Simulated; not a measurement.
**Cu started on a Li site and Cu started on a Li site, 6.94 Å apart on the ideal sites in rocksalt LiF, 64 atoms, charge 0**

All numbers come from an electronic-structure code (PAW, plane waves, no spin–orbit coupling) at the single k point (¼, ¼, ¼) without its symmetry partners. The atoms were relaxed with PBEsol in a fixed cell; other functionals are single points on those atoms unless said otherwise. The valence top and gap of the host come from its small cell on a dense mesh, with the band extrema sought between the mesh points, lined up by the mean potential, PBEsol gap 9.05 eV, HSE06 gap 11.54 eV.

Cell: a = 8.015 Å, b = 8.015 Å, c = 8.015 Å, α = 90.00°, β = 90.00°, γ = 90.00°.

Nearest atoms after relaxation, from the placed atom (for vacancies from the middle of the vacant sites): F at 2.13 Å, F at 2.13 Å, F at 2.13 Å, F at 2.13 Å, F at 2.13 Å, F at 2.13 Å, Li at 2.86 Å, Li at 2.86 Å.

Chemical potentials μ are those of reference phases of the elements at zero temperature by the same functional (the usual solids, diamond for C, grey Sn, and the molecules H2, N2, O2, F2, Cl2, Br2 and S8).

| functional | E(defect) − E(host) − Σ nμ + q·E_VBM (eV) | monopole (eV) | alignment (eV) | formation energy at E_F = VBM (eV) | moment (μB) | wall time, shared host |
| --- | --- | --- | --- | --- | --- | --- |
| PBEsol | 10.23 | 0.00 | 0.00 | 10.23 | 0 (no spin) | 23 s on 7 threads of Neoverse-V2 (relaxation) |

Q: Estimate the formation energy and moment that HSE06 gives on these atoms.

A: 9.35 eV at E_F = VBM, moment 0 (no spin).

HSE06 one-electron levels near the gap (the ten most localised at most), from the host's valence top:

```
level (eV)  spin  filling  atoms sharing it  element of the atom with most weight
      4.71  both     2.00               2.2                                    Cu
      4.71  both     2.00               2.2                                    Cu
      4.71  both     2.00               2.3                                    Cu
      4.71  both     2.00               2.3                                    Cu
      4.71  both     2.00               2.3                                    Cu
      4.71  both     2.00               2.3                                    Cu
      5.34  both     2.00               2.6                                    Cu
      5.34  both     2.00               2.6                                    Cu
      5.35  both     2.00               2.6                                    Cu
      5.35  both     2.00               2.6                                    Cu
```

All elements are taken at their own reference at once; growth conditions shift these energies, within the limits that competing phases set.

The runs had no spin; a d shell or close levels can favour a state with a moment.

One k point and a cell of this size can leave errors of several tenths of an eV in such numbers.
